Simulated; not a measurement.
Relaxed sheet of SiO₂ (a trial structure of the 1T type):

```
CELL_PARAMETERS angstrom
2.68853 0.00000 0.00000
-1.34426 2.32833 0.00000
0.00000 0.00000 32.00000
ATOMIC_POSITIONS crystal
Si 0.00000 0.00000 0.50000
O 0.33333 0.66667 0.52868
O 0.66667 0.33333 0.47132
```

These are results of an electronic-structure code, DFT PBE+D3(BJ), scalar-relativistic, plane waves, PAW, not measurements. Settings: cutoff 420 eV, Γ-centred mesh 9×9×1 on the computed 3-atom cell, Gaussian smearing of 0.02 eV; no spin polarisation. The sheet is isolated along c (Coulomb cut-off).

Atoms relax at each strain; stress is positive in compression. Unstrained: gap 6.75 eV, thickness 1.835 Å.

Problem. Which strain in the plane gives ΔE (meV/cell) = 97.6, σxx (N/m) = -9.35, σyy (N/m) = -2.29?

Solution. Strain along x (y held) of +5 %. Stress that grows in proportion gives ΔE = ½σεA, with A = 6.26 Å² unstrained, so ε is about +5.3 %; negative stress means stretching. The gap is then 5.86 eV.

An odd mesh misses points on the zone edge, so a gap read on it can be too wide.

Wall time of the runs with 3 atoms in the input, where recorded: PBE+D3(BJ) relaxation (3 runs), 10 to 12 s each on one thread (processor not recorded); PBE+D3(BJ) cell relaxation, 19 s on one thread of AMD EPYC 7R43 (Zen 3). Each time covers all that its run computed. Some hosts were shared, and the program was a development build.
